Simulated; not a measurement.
Method: DFT PBE, scalar-relativistic, plane waves, PAW. Settings: cutoff 420 eV, Γ-centred meshes spaced at most about 0.3 Å⁻¹, and about 0.25 Å⁻¹ or finer for metals (2π included), Gaussian smearing. No spin polarisation.

Temperature and zero-point effects are left out.

Two forms of SrB2 were relaxed alike.

1.

```xyz
3
Lattice="1.5823 -3.9606 0.0000 1.5823 3.9606 0.0000 0.0000 0.0000 3.9545" Properties=species:S:1:pos:R:3 pbc="T T T"
Sr    0.0000    0.0000    0.0000
B     1.5823    1.8696    1.9772
B     1.5823   -1.8696    1.9772
```

2.

```xyz
3
Lattice="3.3050 0.0000 0.0000 -1.6525 2.8622 0.0000 0.0000 0.0000 4.4168" Properties=species:S:1:pos:R:3 pbc="T T T"
Sr    0.0000    0.0000    2.2084
B     0.0000    1.9081    0.0000
B     1.6525    0.9541    0.0000
```

Task: Which form is favoured at zero pressure, and by what margin per atom?

Result: Cell 1 is lower, by 275 meV/atom. Cell 1 has space group Cmmm (No. 65), 16.5 Å³/atom and no gap on its mesh; cell 2 has the AlB2 type, space group P6/mmm (No. 191), 13.9 Å³/atom and no gap. Counting B atoms around Sr (those within 1.25 times the shortest such distance or 1.15 times the sum of covalent radii; a plus sign parts nearer from farther groups), cell 1 has Sr 4+8 and cell 2 has Sr 12. Cell 1 holds B–B chains (shortest 1.60 Å); cell 2 holds B–B nets (shortest 1.91 Å). The lower one is the more open, so pressure narrows the difference. Origin: cell 1, invented, then shaken at random and relaxed again; cell 2, invented. Shaken at random and relaxed again, cell 2 falls into cell 1, 275 meV/atom lower, so it is a saddle point or a shallow minimum.

Cells without such a test can be saddle points.
